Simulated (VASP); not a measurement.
# CoSi2 in VASP: work function with PBEsol

Aim: the work function of CoSi2 with PBEsol.

All numbers are computed with VASP 6.6.1; they aren't measurements. Logs are shortened: lines on timing, memory, paths and dates and some standing lists are left out, and cuts for length are marked.

### Step 1. Starting point

The cell holds a slab with vacuum, 6 atoms: a = 3.582 Å, b = 3.582 Å, c = 25.937 Å, α = 90.00°, β = 90.00°, γ = 120.00°.

The cell was built by a generator and needn't be a form met in nature.

### Step 2. Work function, PBEsol

File INCAR:

```
SYSTEM = CoSi2
PREC = Accurate
ENCUT = 520
EDIFF = 1E-7
ISMEAR = 1
SIGMA = 0.1
LREAL = .False.
LASPH = .True.
NELM = 120
ALGO = Normal
ISIF = 2
LWAVE = .False.
LCHARG = .True.
LDIPOL = .True.
IDIPOL = 3
DIPOL = 0.5 0.5 0.500
GGA = PS
LVHAR = .True.
LVACPOTAV = .True.
KPAR = 2
```

File KPOINTS:

```
Automatic mesh
0
Gamma
  11 11 1
  0 0 0
```

File POSCAR:

```
CoSi2                                   
1.0
    3.5820332700      0.0000000000      0.0000000000
   -1.7910166300      3.1021317400      0.0000000000
    0.0000000000      0.0000000000     25.9366308700
  Si              Co            
     4     2
Direct
     0.6666669999999968    0.3333330000000032    0.4079531143389932
     0.0000000000000000    0.0000000000000000    0.4722456218207576
     0.3333340000000007    0.6666659999999993    0.5277543781792423
     0.6666669999999968    0.3333330000000032    0.5920468856610067
     0.3333340000000007    0.6666659999999993    0.4377141899363103
     0.0000000000000000    0.0000000000000000    0.5622896600636885
```

Potentials or basis: VASP PAW PBE potentials, release 64 (Si, Co).

Run with:

```
> cat potpaw_PBE.64/Si/POTCAR potpaw_PBE.64/Co/POTCAR > POTCAR
> mpirun -np 2 vasp_std > vasp.out
```

OUTCAR:

```text
SYSTEM = CoSi2
   PREC = Accurate
   ENCUT = 520
   EDIFF = 1E-7
   ISMEAR = 1
   LREAL = .False.
   LASPH = .True.
   NELM = 120
   ISIF = 2
   GGA = PS

 ion  position               nearest neighbor table
   1  0.667  0.333  0.408-   5 2.21   5 2.21   5 2.21   2 2.66   2 2.66   2 2.66
   2  0.000  0.000  0.472-   5 2.25   5 2.25   5 2.25   6 2.34   3 2.52   3 2.52   3 2.52   1 2.66
                             1 2.66   1 2.66
   3  0.333  0.667  0.528-   6 2.25   6 2.25   6 2.25   5 2.34   2 2.52   2 2.52   2 2.52   4 2.66
                             4 2.66   4 2.66
   4  0.667  0.333  0.592-   6 2.21   6 2.21   6 2.21   3 2.66   3 2.66   3 2.66
   5  0.333  0.667  0.438-   1 2.21   1 2.21   1 2.21   2 2.25   2 2.25   2 2.25   3 2.34
   6  0.000  0.000  0.562-   4 2.21   4 2.21   4 2.21   3 2.25   3 2.25   3 2.25   2 2.34

  LATTYP: Found a hexagonal cell.
 ALAT       =     3.5820332700
 C/A-ratio  =     7.2407565522

  Lattice vectors:

 A1 = (   3.5820332700,   0.0000000000,   0.0000000000)
 A2 = (  -1.7910166300,   3.1021317400,   0.0000000000)
 A3 = (   0.0000000000,   0.0000000000,  25.9366308700)

Analysis of symmetry for initial positions (statically):
=====================================================================
 Subroutine PRICEL returns:
 Original cell was already a primitive cell.

 Routine SETGRP: Setting up the symmetry group for a
 hexagonal supercell.

 Subroutine GETGRP returns: Found 12 space group operations
 (whereof  6 operations were pure point group operations)
 out of a pool of 24 trial point group operations.

The static configuration has the point symmetry C_3v.
 The point group associated with its full space group is D_3d.

Analysis of symmetry for dynamics (positions and initial velocities):
=====================================================================
 Subroutine PRICEL returns:
 Original cell was already a primitive cell.

 Routine SETGRP: Setting up the symmetry group for a
 hexagonal supercell.

 Subroutine GETGRP returns: Found 12 space group operations
 (whereof  6 operations were pure point group operations)
 out of a pool of 24 trial point group operations.

The dynamic configuration has the point symmetry C_3v.
 The point group associated with its full space group is D_3d.

 Subroutine INISYM returns: Found 12 space group operations
 (whereof  6 operations are pure point group operations),
 and found     1 'primitive' translations

----------------------------------------------------------------------------------------

                                     Primitive cell

  volume of cell :     288.2063

  direct lattice vectors                    reciprocal lattice vectors
     3.582033270  0.000000000  0.000000000     0.279171053  0.161179486  0.000000000
    -1.791016630  3.102131740  0.000000000     0.000000000  0.322358972  0.000000000
     0.000000000  0.000000000 25.936630870     0.000000000  0.000000000  0.038555509

  length of vectors
     3.582033270  3.582033208 25.936630870     0.322358967  0.322358972  0.038555509

  position of ions in fractional coordinates (direct lattice)
     0.666667000  0.333333000  0.407953114
     0.000000000  0.000000000  0.472245622
     0.333334000  0.666666000  0.527754378
     0.666667000  0.333333000  0.592046886
     0.333334000  0.666666000  0.437714190
     0.000000000  0.000000000  0.562289660

  ion indices of the primitive-cell ions
   primitive index   ion index
                 1           1
                 2           2
                 3           3
                 4           4
                 5           5
                 6           6

----------------------------------------------------------------------------------------

 KPOINTS: Automatic mesh

Automatic generation of k-mesh.
 Grid dimensions read from file:
 generate k-points for:   11   11    1

 Generating k-lattice:

  Cartesian coordinates                     Fractional coordinates (reciprocal lattice)
     0.025379187  0.014652681  0.000000000     0.090909091 -0.000000000  0.000000000
     0.000000000  0.029305361  0.000000000     0.000000000  0.090909091  0.000000000
     0.000000000  0.000000000  0.038555509     0.000000000  0.000000000  1.000000000

  Length of vectors
     0.029305361  0.029305361  0.038555509

  Shift w.r.t. Gamma in fractional coordinates (k-lattice)
     0.000000000  0.000000000  0.000000000

 Subroutine IBZKPT returns following result:
 ===========================================

 Found     16 irreducible k-points:

 Following reciprocal coordinates:
            Coordinates               Weight
  0.000000  0.000000  0.000000      1.000000
  0.090909  0.000000  0.000000      6.000000
  0.181818  0.000000  0.000000      6.000000
  0.272727  0.000000  0.000000      6.000000
  0.363636  0.000000  0.000000      6.000000
  0.454545 -0.000000  0.000000      6.000000
[... 8 lines left out ...]
  0.272727  0.272727  0.000000      6.000000
  0.363636  0.272727  0.000000      6.000000
   k-points           NKPTS =     16   k-points in BZ     NKDIM =     16   number of bands    NBANDS=     21
   number of dos      NEDOS =    301   number of ions     NIONS =      6
   total plane-waves  NPLWV = 153664
   dimension x,y,z NGX =    28 NGY =   28 NGZ =  196
   dimension x,y,z NGXF=    56 NGYF=   56 NGZF=  392
   ions per type =               4   2
   NGX,Y,Z   is equivalent  to a cutoff of  13.00, 13.00, 12.56 a.u.
   NGXF,Y,Z  is equivalent  to a cutoff of  25.99, 25.99, 25.13 a.u.
 SYSTEM =  CoSi2
   PREC   = accura    normal or accurate (medium, high low for compatibility)
   ISTART =      0    job   : 0-new  1-cont  2-samecut
   ICHARG =      2    charge: 1-file 2-atom 10-const
   ISPIN  =      1    spin polarized calculation?
   LNONCOLLINEAR =      F non collinear calculations
   LSORBIT =      F    spin-orbit coupling
   LASPH  =      T    aspherical Exc in radial PAW
   ENCUT  =  520.0 eV  38.22 Ry    6.18 a.u.   6.66  6.66 48.22*2*pi/ulx,y,z
   NELM   =    120;   NELMIN=  2; NELMDL= -5     # of ELM steps
   EDIFF  = 0.1E-06   stopping-criterion for ELM
   LREAL  =      F    real-space projection
   EDIFFG = 0.1E-05   stopping-criterion for IOM
   NSW    =      0    number of steps for IOM
   IBRION =     -1    ionic relax: 0-MD 1-quasi-New 2-CG
   NFREE  =      0    steps in history (QN), initial steepest desc. (CG)
   ISIF   =      2    stress and relaxation
   ISYM   =      2    0-nonsym 1-usesym 2-fastsym
   POTIM  = 0.5000    time-step for ionic-motion
   TEBEG  =    0.0;   TEEND  =   0.0 temperature during run
   PSTRESS=    0.0 pullay stress
   NELECT =      34.0000    total number of electrons
   NUPDOWN=      -1.0000    fix difference up-down
   EMIN   =  10.00;   EMAX   =-10.00  energy-range for DOS
   EFERMI =   0.00;   METHOD = LEGACY
   ISMEAR =     1;   SIGMA  =   0.10  broadening in eV -4-tet -1-fermi 0-gaus
   EFERMI_NEDOS =   21; number of points for ismear=-14 and -15
   IALGO  =     38    algorithm
   IMIX   =      4    mixing-type and parameters
     AMIX     =   0.40;   BMIX     =  1.00
     AMIX_MAG =   1.60;   BMIX_MAG =  1.00
  volume/ion in A,a.u.               =      48.03       324.15
  Fermi-wavevector in a.u.,A,eV,Ry     =   0.802910  1.517279  8.771184  0.644664
  Thomas-Fermi vector in A             =   1.910677
   LORBIT       =      0    0 simple, 1 ext, 2 COOP (PROOUT), +10 PAW based schemes
   GGA     = PS    functional components
   LHFCALC =     F    Hartree Fock is set to
   AEXX    =    0.0000 exact exchange contribution
   IVDW    =     0    specifies the selected vdW correction
   LEPSILON=     F    determine dielectric tensor
   LRPA    =     F    only Hartree local field effects (RPA)
 non-spin polarized calculation
 Methfessel and Paxton  Order N= 1 SIGMA  =   0.10
  energy-cutoff  :      520.00
  volume of cell :      288.21
 maximum number of plane-waves:      7825
 NGX is ok and might be reduce to    28
   NGX = 13   NGY = 13   NGZ = 97

 dipolmoment           0.000000      0.000000     -0.000000 electrons x Angstroem

 number of electron      34.0000005 magnetization

 dipolmoment           0.000000      0.000000      0.000844 electrons x Angstroem

 Free energy of the ion-electron system (eV)
  ---------------------------------------------------
  ext. energy  EPLUGINS =         0.00000000
  ---------------------------------------------------
  free energy    TOTEN  =       -39.30477271 eV

  energy without entropy =      -39.30398972  energy(sigma->0) =      -39.30451171

 E-fermi :  -0.8060     XC(G=0):  -3.7502

 val. band max:       -1.0221797563   @ k =   0.1818   0.0000   0.0000
 cond. band min:      -0.8040945606   @ k =   0.0909   0.0909   0.0000
 fundamental gap:      0.2180851957
 Fermi energy:        -0.8059764392

 k-point     1 :       0.0000    0.0000    0.0000
  band No.  band energies     occupation
      1     -13.9540      2.00000
      2     -11.7751      2.00000
      3      -8.7682      2.00000
      4      -4.9921      2.00000
      5      -4.8121      2.00000
      6      -4.8121      2.00000
[... 13 lines left out ...]
     20       2.6883      0.00000
     21       3.2723      0.00000

 k-point     2 :       0.0909    0.0000    0.0000
  band No.  band energies     occupation
      1     -13.8303      2.00000
      2     -11.6493      2.00000
      3      -8.6843      2.00000
      4      -5.3447      2.00000
      5      -4.7930      2.00000
      6      -4.7292      2.00000
[... 13 lines left out ...]
     20       2.3486      0.00000
     21       2.7571      0.00000
[... 295 lines left out ...]
      5      -6.1871      2.00000
      6      -5.9721      2.00000
[... 13 lines left out ...]
     20       0.5090     -0.00000
     21       2.4723      0.00000

 k-point    16 :       0.3636    0.2727    0.0000
  band No.  band energies     occupation
      1     -10.0057      2.00000
      2      -9.5802      2.00000
      3      -8.6261      2.00000
      4      -8.2359      2.00000
      5      -6.4188      2.00000
      6      -5.7316      2.00000
[... 13 lines left out ...]
     20       0.2237     -0.00000
     21       2.4806      0.00000

------------------------ aborting loop because EDIFF is reached ----------------------------------------

  FORCE on cell =-STRESS in cart. coord.  units (eV):
  Direction    XX          YY          ZZ          XY          YZ          ZX
  --------------------------------------------------------------------------------------
  -------------------------------------------------------------------------------------
  Total        5.3192329      5.3192326     -0.0486060      0.0000000      0.0000000     -0.0000000
  in kB       29.5703300     29.5703287     -0.2702075      0.0000000      0.0000000     -0.0000000
  external PRESSURE =      19.6234838 kB  Pullay stress =       0.0000000 kB

 VOLUME and BASIS-vectors are now :
 -----------------------------------------------------------------------------
  energy-cutoff  :      520.00
  volume of cell :      288.21
      direct lattice vectors                 reciprocal lattice vectors
     3.582033270  0.000000000  0.000000000     0.279171053  0.161179486  0.000000000
    -1.791016630  3.102131740  0.000000000     0.000000000  0.322358972  0.000000000
     0.000000000  0.000000000 25.936630870     0.000000000  0.000000000  0.038555509

 POSITION                                       TOTAL-FORCE (eV/Angst)
 -----------------------------------------------------------------------------------
      1.79102      1.03404     10.58093         0.000000     -0.000000      0.010841
      0.00000      0.00000     12.24846        -0.000000      0.000000      0.011494
      0.00000      2.06809     13.68817         0.000000     -0.000000     -0.011494
      1.79102      1.03404     15.35570        -0.000000      0.000000     -0.010841
      0.00000      2.06809     11.35283        -0.000000      0.000000     -0.009232
      0.00000      0.00000     14.58390         0.000000     -0.000000      0.009232
 -----------------------------------------------------------------------------------
    total drift:                                0.000003     -0.000002      0.072781

  FREE ENERGIE OF THE ION-ELECTRON SYSTEM (eV)
  ---------------------------------------------------
  free  energy   TOTEN  =       -39.3047727053 eV

  energy  without entropy=      -39.3039897168  energy(sigma->0) =      -39.30451171

 vacuum level on the upper side and lower side of the slab         3.903         3.889
```

Run time: 82 s. Hardware: 2 MPI ranks of AMD EPYC 9R45 (Zen 5), shared host; peak memory 0.41 GiB.

What came out:

- Free energy: -39.3048 eV
- Largest force: 0.011 eV/Å
- Band gap on the k mesh: none (metal or under the smearing width)
- Work function of the upper face: 4.71 eV
- Work function of the lower face: 4.70 eV

Forces on the atoms (eV/Å):
```
Si   0.000  0.000  0.011
Si   0.000  0.000  0.011
Si   0.000  0.000 -0.011
Si   0.000  0.000 -0.011
Co   0.000  0.000 -0.009
Co   0.000  0.000  0.009
```

Caveat: the PAW data sets were made with another functional, which shifts forces and pressure a little. Spin polarisation is off, so any magnetic state and its effect on volume and gap are missing.
